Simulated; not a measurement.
**ZrRu (CsCl-type structure)**

Computed with an electronic-structure code (plane waves, PAW, 420 eV cutoff): PBE, scalar-relativistic, no spin polarisation, Γ-centred 4×4×8 mesh, 0.05 eV Gaussian smearing; PAW files: the program's generated set soft_2.

```cif
data_structure
_symmetry_space_group_name_H-M 'P 1'
_symmetry_Int_Tables_number 1
_cell_length_a 6.5408
_cell_length_b 6.5408
_cell_length_c 3.2704
_cell_angle_alpha 90.000
_cell_angle_beta 90.000
_cell_angle_gamma 90.000
_cell_volume 139.91
loop_
_atom_site_label
_atom_site_type_symbol
_atom_site_fract_x
_atom_site_fract_y
_atom_site_fract_z
_atom_site_occupancy
Zr1 Zr 0.00000 0.00000 0.00000 1
Ru1 Ru 0.25000 0.25000 0.50000 1
Zr2 Zr 0.00000 0.50000 0.00000 1
Ru2 Ru 0.25000 0.75000 0.50000 1
Zr3 Zr 0.50000 0.00000 0.00000 1
Ru3 Ru 0.75000 0.25000 0.50000 1
Zr4 Zr 0.50000 0.50000 0.00000 1
Ru4 Ru 0.75000 0.75000 0.50000 1
```

The start was a prototype's sites filled with these elements; the Crystallography Open Database holds the compound in this structure.

The cell above (space group Pm-3m at a tolerance of 0.05 Å) comes from a relaxation within its symmetry on a finer mesh. All atoms were then moved at random (spread 0.05 Å) and the cell was relaxed without symmetry.

**Question.** What does it relax into?

**Answer.** It returns: the energy ends within 0.1 meV/atom of the undisturbed cell and space group Pm-3m is found again (tolerance 0.05 Å). The test covers only distortions that fit this cell.

| step (a selection, trial steps included) | E − E(end) (meV/atom) |
| --- | --- |
| 1 | 23.5 |
| 2 | 28.6 |
| 3 | 0.4 |
| 4 | 0.0 |
| 5 | 0.0 |

The k-mesh is coarse, so small energy differences aren't converged.

Wall times with 8 atoms in the input, where recorded: PBE single point, 6.8 s; PBE cell relaxation, 3.1 min. They ran on 2 threads of Arm Neoverse V2. Launch command: `dft run input.yaml --threads 2 --pin off --max-ram 2662MiB --backend cpu --events-out ev --progress --plain --runs-dir out`. This isn't a like-for-like benchmark. The hosts were shared, so the times are rough. The program was a development build.
